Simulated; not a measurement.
# Is this In2GaP3 structure stable?

It was reached by relaxing an invented guess, and it needn't be the stable form of this composition.

Theory: DFT PBE, scalar-relativistic, plane waves, PAW. Cutoff 420 eV, Γ-centred 12×12×4 mesh (6-atom cell), Gaussian smearing of 0.02 eV, no spin polarisation.

```yaml
crystal:
  lattice:
    - [4.10731, 0.00000, 0.00000]
    - [-2.05365, 3.55703, 0.00000]
    - [0.00000, 0.00000, 10.09785]
  atoms:
    - { symbol: In, position: [0.00000, 0.00000, 0.99320] }
    - { symbol: In, position: [0.66667, 0.33333, 0.33898] }
    - { symbol: Ga, position: [0.33333, 0.66667, 0.66572] }
    - { symbol: P, position: [0.00000, 0.00000, 0.73758] }
    - { symbol: P, position: [0.33333, 0.66667, 0.42979] }
    - { symbol: P, position: [0.66667, 0.33333, 0.08472] }
```

The zero of energy is the elements' standard structures at the same level; no fitted shifts are applied. The references include black phosphorus.

Problem. These tests were run: energy against the elements; phonons on a 2×2×1 q mesh; elastic tensor. What do they show?

Solution.

```json
{"test": "energy against the elements", "result": "−0.276 eV/atom"}
{"test": "phonons on a 2×2×1 q mesh", "result": "no imaginary mode on the mesh"}
{"test": "elastic tensor", "result": "least eigenvalue 24 GPa"}
```

It fails none of these tests. Other phases of the system weren't compared here, so this isn't yet thermodynamic stability.

The reference form of P is held partly by dispersion forces, which this level lacks. The run for the phonons used a 12×12×4 k mesh. The run for the elastic tensor used a 12×12×4 k mesh.

Wall time of the runs, where recorded: PBE single point (6 atoms), 2.7 s; PBE cell relaxation (6 atoms), 24 s; PBE elastic-constant run (6 atoms), 14 min; PBE phonon run, 18 min. They ran on 4 threads of Arm Neoverse V1. Launch command: `dft run input.yaml --threads 4 --pin off --max-ram 8192MiB --backend cpu --events-out ev --progress --plain --runs-dir out`. This isn't a like-for-like benchmark. The hosts were shared with other jobs. The program was a development build.
